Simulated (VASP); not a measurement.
# BN: change of the density on joining parts

BN, F-43m (no. 216), 2 atoms in the cell. LDA, change of the density when parts are joined; PAW potentials N, B (LDA set).

Parts: the N atoms and the rest.

## Input

INCAR.step1:
```
SYSTEM = BN
  PREC = Accurate
  ENCUT = 700
  EDIFF = 1E-6
  ISMEAR = 0
  SIGMA = 0.02
  LASPH = .True.
  LREAL = .False.
  ALGO = Normal
  NELM = 120
  LWAVE = .False.
  LCHARG = .True.
  NBANDS = 11
  KPAR = 2
  GGA = CA
```

INCAR.step2, as INCAR.step1 but for:
```
- SIGMA = 0.02
- NBANDS = 11
+ SIGMA = 0.05
```

KPOINTS:
```
Automatic mesh
0
Gamma
  13 13 13
  0 0 0
```

POSCAR.step1:
```
BN
1.0
    0.0000000000      1.8130010000      1.8130010000
    1.8130010000      0.0000000000      1.8130010000
    1.8130010000      1.8130010000      0.0000000000
N B
1 1
Direct
    0.2500000000      0.2500000000      0.2500000000
    0.0000000000      0.0000000000      0.0000000000
```

POSCAR.step2:
```
N
1.0
    0.0000000000      1.8130010000      1.8130010000
    1.8130010000      0.0000000000      1.8130010000
    1.8130010000      1.8130010000      0.0000000000
N
1
Direct
    0.2500000000      0.2500000000      0.2500000000
```

POSCAR.step3:
```
B
1.0
    0.0000000000      1.8130010000      1.8130010000
    1.8130010000      0.0000000000      1.8130010000
    1.8130010000      1.8130010000      0.0000000000
B
1
Direct
    0.0000000000      0.0000000000      0.0000000000
```

Commands (each step's output is kept before the next begins):
```
cat potpaw_LDA.64/N/POTCAR potpaw_LDA.64/B/POTCAR > POTCAR
cp INCAR.step1 INCAR
cp POSCAR.step1 POSCAR
mpirun -np 2 vasp_std > vasp.out
cat potpaw_LDA.64/N/POTCAR > POTCAR
rm WAVECAR CHGCAR CHG
cp INCAR.step2 INCAR
cp POSCAR.step2 POSCAR
mpirun -np 2 vasp_std > vasp.out
cat potpaw_LDA.64/B/POTCAR > POTCAR
rm WAVECAR CHGCAR CHG
cp POSCAR.step3 POSCAR
mpirun -np 2 vasp_std > vasp.out
```

## Result

- Electrons moved (per cell): 0.562
- Energy of the whole less its parts (eV per cell): -11.142

Change of the density midway between the nearest atoms of each pair of elements:

| Atoms | Distance (Å) | Change (e/Å³) |
|---|---|---|
| N-B | 1.57 | +0.4031 |
| N-N | 2.56 | -0.0545 |
| B-B | 2.56 | -0.0052 |

Electrons gained in each nearest-atom cell:

| Atom | Electrons |
|---|---|
| N1 | +0.155 |
| B2 | -0.155 |

Limits: the parts are computed at the places that they have in the crystal, without relaxing.

VASP 6.6.1 took 8.7 s on 2 cores (Intel Xeon Platinum 8488C (Sapphire Rapids)), a shared host.
